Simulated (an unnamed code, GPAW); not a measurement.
## A script for BeI$_{2}$ (PBE in single-zeta orbitals)

These are simulated results from GPAW 26.7.0, not measurements. The cell was built from a prototype and was relaxed with r2SCAN+rVV10 in plane waves (unnamed code). Not every such cell is a known phase. All runs are without spin polarisation.

The symmetry is R-3m (No. 166, trigonal); conventional cell a = 3.834 Å, c = 20.027 Å, 28.33 Å³ an atom. Around Be lie 6 I at 2.68 Å; around I lie 3 Be at 2.68 Å.

The basis is minimal: single zeta, one radial function for each shell that the log's basis lists. It describes the filled bands fairly and the empty ones poorly.

The script, run.py:

```python
import json
from ase import Atoms
from gpaw import GPAW, PW, FermiDirac

atoms = Atoms(['Be', 'I', 'I'],
              cell=[[1.91696, 1.106758, 6.675581], [-1.91696, 1.106758, 6.675581], [0.0, -2.213515, 6.675581]],
              scaled_positions=[[-0.0, -0.0, -0.0], [0.257702, 0.257702, 0.257702], [0.742298, 0.742298, 0.742298]],
              pbc=True)
calc = GPAW(mode='lcao', basis='sz(dzp)', h=0.2, xc='PBE', kpts={'size': (6, 6, 6), 'gamma': True},
            occupations=FermiDirac(0.02), maxiter=100, legacy_gpaw=True, txt='gpaw.txt')
atoms.calc = calc
res = {'energy': atoms.get_potential_energy(force_consistent=True)}
res['electrons'] = calc.get_number_of_electrons()
res['k'] = calc.get_ibz_k_points().tolist()
res['levels'] = [calc.get_eigenvalues(kpt=i).tolist() for i in range(len(res['k']))]
points = [[0.0, 0.0, 0.0], [0.5, 0.5, 0.5], [0.815009, 0.184991, 0.5], [0.5, -0.184991, 0.184991], [0.5, 0.0, 0.0], [0.342496, -0.342496, 0.0], [0.657504, 0.0, 0.342496], [0.5, 0.0, 0.5], [-0.367188, -0.367188, -0.236979], [0.0, 0.5, 0.5]]
bands = calc.fixed_density(kpts=points, symmetry='off', txt='bands.txt')
res['points'] = [bands.get_eigenvalues(kpt=i).tolist() for i in range(len(points))]
json.dump(res, open('results.json', 'w'))
print('free energy (eV):', round(res['energy'], 5))
```

Command: `python run.py`.

The log gpaw.txt, trimmed of paths, versions and times, then the last line on the terminal. An iter line gives the energy in eV and the logarithms of the changes of orbitals (plane waves alone) and density (c: converged):

```
___ ___ ___ _ _ _
 |   |   |_  | | | |

 | | | | | . | | | |

 |__ |  _|___|_____|  26.7.0
 |___|_|

Input parameters:
  basis: sz(dzp)
  h: 0.2
  kpts: {gamma: True,
         size: (6, 6, 6)}
  maxiter: 100
  mode: lcao
  occupations: {fixmagmom: False,
                name: fermi-dirac,
                width: 0.02}
  xc: PBE

System changes: positions, numbers, cell, pbc, initial_charges, initial_magmoms

Initialize ...

species:
  Be:
    name:    Beryllium
    Z:       4.0
    valence: 2
    core:    2
    charge:  0.0  # [|e|]
    compensation charges:
      type: gauss
      rc: 0.25  # [Å]
      lmax: 2
    cutoffs:
      filter: 1.42  # [Å]
      core: 1.77  # [Å]
    projectors
    | kind |    occ | energy [eV] | rcut [Å] |

    |------|--------|-------------|----------|

    |   2s |  2.000 |      -5.610 |    0.794 |

    |   2p |  0.000 |      -2.018 |    0.794 |

    |    s |        |      21.602 |    0.794 |

    LCAO basis set for Be:
      Name: sz(dzp)
      Number of radial functions: 1
      Number of spherical harmonics: 1
        l=0, rc=8.2188 Bohr: 2s-sz confined orbital
      Number of RI-basis functions 0

  I:
    name:    Iodine
    Z:       53.0
    valence: 7
    core:    46
    charge:  0.0  # [|e|]
    compensation charges:
      type: gauss
      rc: 0.37  # [Å]
      lmax: 2
    cutoffs:
      filter: 2.06  # [Å]
      core: 2.90  # [Å]
    projectors
    | kind |    occ | energy [eV] | rcut [Å] |

    |------|--------|-------------|----------|

    |   5s |  2.000 |     -17.382 |    1.164 |

    |   5p |  5.000 |      -7.088 |    1.164 |

    |    s |        |       9.829 |    1.164 |

    |    p |        |      20.123 |    1.164 |

    |    d |        |       0.000 |    1.164 |

    LCAO basis set for I:
      Name: sz(dzp)
      Number of radial functions: 2
      Number of spherical harmonics: 4
        l=0, rc=5.8750 Bohr: 5s-sz confined orbital
        l=1, rc=7.5156 Bohr: 5p-sz confined orbital
      Number of RI-basis functions 0

Reference energy: -387479.776306  # eV

Spin-paired calculation

Convergence criteria:
 Maximum [total energy] change in last 3 cyles: 0.0005 eV / valence electron
 Maximum integral of absolute [dens]ity change: 0.0001 electrons / valence electron
 Maximum integral of absolute [eigenst]ate change: 4e-08 eV^2 / valence electron
 Maximum number of scf [iter]ations: 100
 (Square brackets indicate name in SCF output, whereas a 'c' in
 the SCF output indicates the quantity has converged.)

Symmetries present (total): 4

  ( 1  0  0)  ( 0  1  0)  ( 0 -1  0)  (-1  0  0)
  ( 0  1  0)  ( 1  0  0)  (-1  0  0)  ( 0 -1  0)
  ( 0  0  1)  ( 0  0  1)  ( 0  0 -1)  ( 0  0 -1)

216 k-points: 6 x 6 x 6 Monkhorst-Pack grid + [1/12,1/12,1/12]
68 k-points in the irreducible part of the Brillouin zone
       k-points in crystal coordinates                weights
   0:     0.00000000    0.00000000    0.00000000          1/216
   1:     0.00000000    0.00000000    0.16666667          2/216
   2:     0.00000000    0.00000000    0.33333333          2/216
   3:     0.00000000    0.00000000    0.50000000          1/216
   4:     0.16666667   -0.16666667    0.00000000          2/216
   5:     0.16666667   -0.16666667    0.16666667          4/216
   6:     0.16666667   -0.16666667    0.33333333          4/216
   7:     0.16666667   -0.16666667    0.50000000          2/216
   8:     0.16666667    0.00000000   -0.33333333          4/216
   9:     0.16666667    0.00000000   -0.16666667          4/216
          ...
  67:     0.50000000    0.50000000    0.50000000          1/216

Wave functions: LCAO
  Diagonalizer: Serial LAPACK
  Atomic Correction: dense with blas
  Data-type: complex

Occupation numbers: Fermi-Dirac:
  width: 0.0200  # eV

Eigensolver
   LCAO using direct dense diagonalizer

Densities:
  Coarse grid: 16*16*16 grid
  Fine grid: 32*32*32 grid
  Total Charge: 0.000000

Density mixing:
  Method: separate
  Backend: msr1
  Linear mixing parameter: 0.05
  old densities: 10
  Width of damping distribution: 1.1
  Damping of long wavelength oscillations: 20

Hamiltonian:
  XC and Coulomb potentials evaluated on a 32*32*32 grid
  Using the PBE Exchange-Correlation functional
  Interpolation: tri-quintic (5. degree polynomial)
  Poisson solver: FastPoissonSolver using
    Stencil: 12*3+1=37 point O(h^6) finite-difference Laplacian
    FFT axes: [np.int64(0), np.int64(1), np.int64(2)]
    FST axes: []

XC parameters: PBE with 2 nearest neighbor stencil

Total number of cores used: 1

Number of atoms: 3
Number of atomic orbitals: 9
Number of bands in calculation: 9
Number of valence electrons: 16
Bands to converge: occupied
Positions:
   0 Be     0.000000    0.000000    0.000000    ( 0.0000,  0.0000,  0.0000)
   1 I      0.000000    0.000000    5.160932    ( 0.0000,  0.0000,  0.0000)
   2 I     -0.000000    0.000001   14.865811    ( 0.0000,  0.0000,  0.0000)

Unit cell:
           periodic     x           y           z      points  spacing
  1. axis:    yes    1.916960    1.106758    6.675581    16     0.2047
  2. axis:    yes   -1.916960    1.106758    6.675581    16     0.2047
  3. axis:    yes    0.000000   -2.213515    6.675581    16     0.2047

  Lengths:   7.032996   7.032996   7.032996
  Angles:   31.634114  31.634114  31.634107

Effective grid spacing dv^(1/3) = 0.2748

iter:   1    -2.240951        c
iter:   2    -1.947064        c -0.89
iter:   3    -0.176602        c -0.92
iter:   4    -0.174298        c -2.06
iter:   5    -0.173089c       c -2.28
iter:   6    -0.173086c       c -3.56
iter:   7    -0.173086c       c -4.44c

Converged after 7 iterations.

Energy contributions relative to reference atoms: (reference = -387479.776306)

Kinetic:       +129.726044
Potential:     -112.023331
External:        +0.000000
XC:             -17.431544
Entropy (-ST):   -0.000000
Local:           -0.444254
SIC:             +0.000000
--------------------------
Free energy:     -0.173086
Extrapolated:    -0.173086

Showing only first 2 kpts
 Kpt  Band  Eigenvalues  Occupancy
  0     6      4.77782    2.00000
  0     7      4.77782    2.00000
  0     8      7.02059    0.00000

  1     6      4.58789    2.00000
  1     7      4.71131    2.00000
  1     8      8.05518    0.00000

Fermi level: 5.86594

Gap: 1.501 eV
Transition (v -> c):
  (s=0, k=0, n=7, [0.00, 0.00, 0.00]) -> (s=0, k=51, n=8, [0.50, 0.00, 0.50])
Direct/indirect transitions are different
Direct gap: 1.935 eV
Transition at: (s=0, k=51, n=7, [0.50, 0.00, 0.50])

free energy (eV): -0.17309
```

The gap in the log is over the mesh alone; results.json adds the listed points. PBE in single-zeta orbitals gives a gap of 1.50 eV. On the same cell, plane-wave PBE (unnamed code, 8×8×8 k points and the special points) gives a gap of 2.14 eV and r2SCAN a gap of 2.51 eV; on shared hosts these took about 7.4 and 19 core-seconds on the 3-atom cell. Spin-orbit coupling, left out in all these runs, can cut or reorder the gap by tenths of an eV, up to about 1 eV with Pb or Bi.

No spin-orbit coupling is included; it can move band edges with weight on the heavy atoms by tenths of an eV.
